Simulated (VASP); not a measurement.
# NiO: convergence, infrared activities and static dielectric tensor

NiO, R-3m (no. 166), 4 atoms in the cell. PBE, DFT+U, infrared activities and static dielectric tensor; PAW potentials Ni, O (PBE set). VASP 6.6.1.

Wanted: optical frequencies within 3 cm⁻¹; ion-clamped dielectric constant, mean within 1 %; static dielectric constant, mean within 3 %; Born charges within 0.03 e.

Geometry: relaxed with this functional.

POSCAR:
```
NiO
1.0
    4.1797453414      2.0883945262      2.0883945262
    2.0883945262      4.1797453414      2.0883945262
    2.0883945262      2.0883945262      4.1797453414
Ni O
2 2
Direct
    0.0000000000      0.0000000000      0.0000000000
    0.5000000000      0.5000000000      0.5000000000
    0.2500000000      0.2500000000      0.2500000000
    0.7500000000      0.7500000000      0.7500000000
```

## k mesh

| k mesh | Optical frequencies, largest deviation (cm⁻¹) | Ion-clamped dielectric constant, mean | Static dielectric constant, mean | Born charges, largest deviation (e) |
|---|---|---|---|---|
| 6x6x6 | 0.0 | 5.29 | 12.54 | 0.003 |
| 8x8x8 | 0.0 | 5.266 | 12.49 | 0.000 |
| 10x10x10 | 0.0 | 5.263 | 12.49 | 0.000 |
| 12x12x12 (reference) | 0.0 | 5.263 | 12.49 | 0.000 |
| 16x16x16 | ran out of time | ran out of time | ran out of time | ran out of time |

Chosen: 8x8x8, the loosest value from which every tighter one stays within half of the tolerance (runs without a result left aside).

## The input

INCAR:
```
ALGO     = Normal         # electronic algorithm
EDIFF    = 1E-8           # SCF threshold, eV
ENCUT    = 520            # plane-wave cutoff, eV
GGA      = PE             # functional
IBRION   = 6              # ionic algorithm
ISIF     = 2              # what is computed and relaxed
ISMEAR   = 0              # smearing method
ISPIN    = 2              # spin polarisation
KPAR     = 4            
LASPH    = T              # aspherical terms in the spheres
LCHARG   = F              # write CHGCAR
LDAU     = T              # DFT+U
LDAUJ    = 0 0          
LDAUL    = 2 -1           # shell
LDAUTYPE = 2            
LDAUU    = 6.2 0          # U, eV
LEPSILON = T              # dielectric tensor by DFPT
LMAXMIX  = 4              # l up to which the mixer works
LORBIT   = 11             # projections on sites
LREAL    = F              # projectors in reciprocal space
LWAVE    = F              # write WAVECAR
MAGMOM   = 1 -1 0 0       # initial moments
NELM     = 120            # most SCF steps
NFREE    = 2            
NSW      = 1              # ionic steps
POTIM    = 0.015          # step
PREC     = Accurate       # precision mode
SIGMA    = 0.02           # smearing width, eV
```

KPOINTS:
```
Automatic mesh
0
Gamma
  8 8 8
  0 0 0
```

Commands:
```
cat potpaw_PBE.64/Ni/POTCAR potpaw_PBE.64/O/POTCAR > POTCAR
mpirun -np 4 vasp_std > vasp.out
```

Limits: the cell was relaxed beforehand at a higher cutoff and on a dense mesh; whether these settings would do for relaxing it wasn't tried.

The chosen input took VASP 6.6.1 755 s on 4 cores (AMD EPYC 9R45 (Zen 5)), a shared host.

## An input that fails: band parallelism (NCORE) with linear response

VASP's message: VASP internal routines have requested a change of the k-point set. Unfortunately, this is only possible if NPAR=number of nodes. Please remove the tag NPAR from the INCAR file and restart the ….

Changes against the starting input:
```
- KPAR = 4
+ KPAR = 1
+ NCORE = 2
```
